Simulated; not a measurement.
The calculation used DFT PBE, scalar-relativistic, plane waves, PAW. All cells share a 420 eV cutoff and Γ-centred k meshes spaced about 0.3 Å⁻¹ or finer (0.25 for metals, 2π included). No spin polarisation.

These are static total energies at zero pressure.

Two forms of Nb2SiO3 were relaxed alike.

A.

```yaml
crystal:
  lattice:
    - [-1.39430, 1.39430, 8.38260]
    - [1.39430, -1.39430, 8.38260]
    - [1.39430, 1.39430, -8.38260]
  atoms:
    - { symbol: Nb, position: [0.31769, 0.31769, 0.00000] }
    - { symbol: Nb, position: [0.68231, 0.68231, 0.00000] }
    - { symbol: Si, position: [0.00000, 0.00000, 0.00000] }
    - { symbol: O, position: [0.89934, 0.89934, 0.00000] }
    - { symbol: O, position: [0.10066, 0.10066, 0.00000] }
    - { symbol: O, position: [0.50000, 0.50000, 0.00000] }
```

B.

```yaml
crystal:
  lattice:
    - [3.00012, 0.00000, 0.00000]
    - [0.00000, 3.39514, 4.16896]
    - [0.00000, -3.39514, 4.16896]
  atoms:
    - { symbol: Nb, position: [0.50000, 0.47248, 0.47248] }
    - { symbol: Nb, position: [0.00000, 0.04145, 0.04145] }
    - { symbol: Si, position: [0.00000, 0.72086, 0.72086] }
    - { symbol: O, position: [0.00000, 0.29118, 0.29118] }
    - { symbol: O, position: [0.50000, 0.17769, 0.79634] }
    - { symbol: O, position: [0.50000, 0.79634, 0.17769] }
```

Problem. Which is lower in energy, and by how much?

Solution. B is lower, by 72 meV/atom. A has space group I4/mmm (No. 139), 10.9 Å³/atom and no gap on its mesh; B has space group Amm2 (No. 38), 14.2 Å³/atom and no gap. The shortest distance is 1.69 Å (Si–O) in A and 2.03 Å (Nb–O) in B. The lower one is the more open, so pressure narrows the difference. In A, Nb is surrounded by 4 O at 2.40 Å, 4 Nb at 2.79 Å, 4 Nb at 3.01 Å and 1 O at 3.06 Å; Si is surrounded by 2 O at 1.69 Å and 4 O at 1.97 Å; O on a site of symmetry 4mm is surrounded by 1 Si at 1.69 Å and 4 Nb at 2.40 Å; 1 more site not described. In B, around Nb on its first site lie 4 O at 2.10–2.13 Å, 2 Si at 2.56 Å and 2 Nb at 3.00 Å; Si is surrounded by 3 Nb at 2.56–2.67 Å; around O on a site of symmetry mm2 lie 3 Nb at 2.08–2.13 Å; 2 more sites not described. Both come from trial cells of a structure search, whose lowest cell (Pc, 12.6 Å³/atom) lies 103 meV/atom below the lower of the two.

Cells relaxed within their symmetry can be saddle points. Some candidate types were left out of the draw beforehand, so a known form may be missing.

Time and hardware: 3 of the runs behind this (PBE cell relaxation; inputs of 6 to 12 atoms) needed 47 s to 2.6 min of wall time each, on one thread of AMD EPYC 9R45 (Zen 5). Launch command: `dft run input.yaml --threads 1 --pin off --max-ram 2560MiB --backend cpu --events-out ev --progress --plain --runs-dir out`. The hosts were shared with other jobs. The program was a development build.
